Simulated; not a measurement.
All numbers below come from an electronic-structure code, DFT PBE, scalar-relativistic, plane waves, PAW. Settings: cutoff 420 eV, Γ-centred meshes spaced at most about 0.3 Å⁻¹, and about 0.25 Å⁻¹ or finer for metals (2π included), Gaussian smearing. No spin polarisation.

All energies are static (0 K, no zero-point motion).

Compare these two cells of Ag3F, each relaxed at this level.

1.

```
Ag F
1.0
     2.98604    1.72399    4.52783
    -2.98604    1.72399    4.52783
     0.00000   -3.44798    4.52783
Ag F
6 2
Direct
  0.02012 0.47988 0.75000
  0.75000 0.02012 0.47988
  0.47988 0.75000 0.02012
  0.97988 0.52012 0.25000
  0.25000 0.97988 0.52012
  0.52012 0.25000 0.97988
  0.50000 0.50000 0.50000
  0.00000 0.00000 0.00000
```

2.

```
Ag F
1.0
     0.00000    3.21609    3.21609
     3.21609    0.00000    3.21609
     3.21609    3.21609    0.00000
Ag F
3 1
Direct
  0.25000 0.25000 0.25000
  0.75000 0.75000 0.75000
  0.50000 0.50000 0.50000
  0.00000 0.00000 0.00000
```

Problem. Which is lower in energy, and by how much?

Solution. Cell 1 is lower, by 85 meV/atom. Cell 1 has space group R-3c (No. 167), 17.5 Å³/atom and no gap on its mesh; cell 2 has the BiF3 (D0_3) type, space group Fm-3m (No. 225), 16.6 Å³/atom and no gap. Counting Ag atoms around F (those within 1.25 times the shortest such distance or 1.15 times the sum of covalent radii; a plus sign parts nearer from farther groups; the shortest distance is added where it is long for a bond), cell 1 has F 6 from 2.5 Å and cell 2 has F 8+6 from 2.8 Å. The lower one is the more open, so pressure narrows the difference. Both come from invented guesses.

A magnetic state wasn't ruled out in cells without spin, among them R-3c, Fm-3m. Cells relaxed within their symmetry can be saddle points.
